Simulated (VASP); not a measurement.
# Mg: stacking-fault energies

Mg, P6_3/mmc (no. 194), 10 atoms in the cell. PBE, tilted supercell; PAW potentials Mg (PBE set).

Layers: 10; Slip plane: (0001); Slip vector: 1/3<10-10>.

## Input

INCAR.step1:
```
PREC     = Accurate       # precision mode
ENCUT    = 300            # plane-wave cutoff, eV
EDIFF    = 1E-7           # SCF threshold, eV
ISMEAR   = 1              # smearing method
SIGMA    = 0.15           # smearing width, eV
ALGO     = Normal         # electronic algorithm
LREAL    = False          # projectors in reciprocal space
LASPH    = True           # aspherical terms in the spheres
NELM     = 100            # most SCF steps
LWAVE    = False          # write WAVECAR
LCHARG   = False          # write CHGCAR
IBRION   = 2              # ionic algorithm
NSW      = 30             # ionic steps
ISIF     = 3              # what is computed and relaxed
EDIFFG   = -0.005         # ionic threshold
KPAR     = 4             
```

INCAR.step2:
```
PREC     = Accurate       # precision mode
ENCUT    = 320            # plane-wave cutoff, eV
EDIFF    = 1E-6           # SCF threshold, eV
ISMEAR   = 1              # smearing method
SIGMA    = 0.05           # smearing width, eV
ALGO     = Normal         # electronic algorithm
LREAL    = False          # projectors in reciprocal space
LASPH    = True           # aspherical terms in the spheres
NELM     = 100            # most SCF steps
LWAVE    = False          # write WAVECAR
LCHARG   = False          # write CHGCAR
KPAR     = 4            
NCORE    = 1             
```

INCAR.step3, as INCAR.step2 but for:
```
+ IBRION = 2
+ NSW = 20
+ EDIFFG = -0.02
```

KPOINTS.step1:
```
k-points
0
Gamma
  12 12 7
```

KPOINTS.step2:
```
Automatic mesh
0
Gamma
  15 15 2
  0 0 0
```

POSCAR.step1:
```
Mg
1.0
    3.2093000000      0.0000000000      0.0000000000
   -1.6046500000      2.7793353300      0.0000000000
    0.0000000000      0.0000000000      5.2103000000
Mg
2
Direct
    0.6666666700      0.3333333300      0.7500000000
    0.3333333300      0.6666666700      0.2500000000
```

POSCAR.step2:
```
Mg
1.0
    3.2084229711      0.0000000000      0.0000000000
   -1.6042114855      2.7785758007      0.0000000000
    0.0000000000      0.0000000000     25.6098335541
Mg
10
Direct
    0.3333333300      0.6666666700      0.0500000000
    0.6666666700      0.3333333300      0.1500000000
    0.3333333300      0.6666666700      0.2500000000
    0.6666666700      0.3333333300      0.3500000000
    0.3333333300      0.6666666700      0.4500000000
    0.6666666700      0.3333333300      0.5500000000
    0.3333333300      0.6666666700      0.6500000000
    0.6666666700      0.3333333300      0.7500000000
    0.3333333300      0.6666666700      0.8500000000
    0.6666666700      0.3333333300      0.9500000000
```

POSCAR.step3:
```
Mg
1.0
    3.2084229711      0.0000000000      0.0000000000
   -1.6042114855      2.7785758007      0.0000000000
    0.0000000000     -0.4630959668     25.6098335541
Mg
10
Selective dynamics
Direct
    0.3374999970      0.6750000030      0.0500000000  F F T
    0.6791666700      0.3583333300      0.1500000000  F F T
    0.3541666630      0.7083333370      0.2500000000  F F T
    0.6958333370      0.3916666630      0.3500000000  F F T
    0.3708333300      0.7416666700      0.4500000000  F F T
    0.7125000030      0.4249999970      0.5500000000  F F T
    0.3874999970      0.7750000030      0.6500000000  F F T
    0.7291666700      0.4583333300      0.7500000000  F F T
    0.4041666630      0.8083333370      0.8500000000  F F T
    0.7458333370      0.4916666630      0.9500000000  F F T
```

POSCAR.step4:
```
Mg
1.0
    3.2084229711      0.0000000000      0.0000000000
   -1.6042114855      2.7785758007      0.0000000000
    0.0000000000     -0.9261919336     25.6098335541
Mg
10
Selective dynamics
Direct
    0.3416666630      0.6833333370      0.0500000000  F F T
    0.6916666700      0.3833333300      0.1500000000  F F T
    0.3749999970      0.7500000030      0.2500000000  F F T
    0.7250000030      0.4499999970      0.3500000000  F F T
    0.4083333300      0.8166666700      0.4500000000  F F T
    0.7583333370      0.5166666630      0.5500000000  F F T
    0.4416666630      0.8833333370      0.6500000000  F F T
    0.7916666700      0.5833333300      0.7500000000  F F T
    0.4749999970      0.9500000030      0.8500000000  F F T
    0.8250000030      0.6499999970      0.9500000000  F F T
```

POSCAR.step5:
```
Mg
1.0
    3.2084229711      0.0000000000      0.0000000000
   -1.6042114855      2.7785758007      0.0000000000
    0.0000000000     -1.3892879003     25.6098335541
Mg
10
Selective dynamics
Direct
    0.3458333300      0.6916666700      0.0500000000  F F T
    0.7041666700      0.4083333300      0.1500000000  F F T
    0.3958333300      0.7916666700      0.2500000000  F F T
    0.7541666700      0.5083333300      0.3500000000  F F T
    0.4458333300      0.8916666700      0.4500000000  F F T
    0.8041666700      0.6083333300      0.5500000000  F F T
    0.4958333300      0.9916666700      0.6500000000  F F T
    0.8541666700      0.7083333300      0.7500000000  F F T
    0.5458333300      0.0916666700      0.8500000000  F F T
    0.9041666700      0.8083333300      0.9500000000  F F T
```

POSCAR.step6:
```
Mg
1.0
    3.2084229711      0.0000000000      0.0000000000
   -1.6042114855      2.7785758007      0.0000000000
    0.0000000000     -1.8523838671     25.6098335541
Mg
10
Selective dynamics
Direct
    0.3499999970      0.7000000030      0.0500000000  F F T
    0.7166666700      0.4333333300      0.1500000000  F F T
    0.4166666630      0.8333333370      0.2500000000  F F T
    0.7833333370      0.5666666630      0.3500000000  F F T
    0.4833333300      0.9666666700      0.4500000000  F F T
    0.8500000030      0.6999999970      0.5500000000  F F T
    0.5499999970      0.1000000030      0.6500000000  F F T
    0.9166666700      0.8333333300      0.7500000000  F F T
    0.6166666630      0.2333333370      0.8500000000  F F T
    0.9833333370      0.9666666630      0.9500000000  F F T
```

Commands (each step's output is kept before the next begins):
```
cat potpaw_PBE.64/Mg/POTCAR > POTCAR
cp INCAR.step1 INCAR
cp KPOINTS.step1 KPOINTS
cp POSCAR.step1 POSCAR
mpirun -np 4 vasp_std > vasp.out
rm WAVECAR CHG
cp INCAR.step2 INCAR
cp KPOINTS.step2 KPOINTS
cp POSCAR.step2 POSCAR
mpirun -np 4 vasp_std > vasp.out
rm WAVECAR CHG
cp INCAR.step3 INCAR
cp POSCAR.step3 POSCAR
mpirun -np 4 vasp_std > vasp.out
rm WAVECAR CHG
cp POSCAR.step4 POSCAR
mpirun -np 4 vasp_std > vasp.out
rm WAVECAR CHG
cp POSCAR.step5 POSCAR
mpirun -np 4 vasp_std > vasp.out
rm WAVECAR CHG
cp POSCAR.step6 POSCAR
mpirun -np 4 vasp_std > vasp.out
```

## Result

- Stable fault (mJ/m²): 28
- Highest of the places run (mJ/m²): 96
- Fault area a cell (Å²): 8.915

Energy along the slip:

| Share of the slip vector | mJ/m² |
|---|---|
| 0.00 | 0 |
| 0.25 | 49 |
| 0.50 | 96 |
| 0.75 | 69 |
| 1.00 | 28 |

Limits: the atoms relax along the third lattice vector alone, which leans a little with the slip; the slip tilts the cell and so moves its k mesh: in metals the stable fault's energy is sure to about 30 mJ/m² alone, so a small one isn't resolved.

VASP 6.6.1 took 593 s on 4 cores (Intel Xeon Platinum 8124M @ 3.00GHz (Skylake/Cascade Lake)), a shared host.
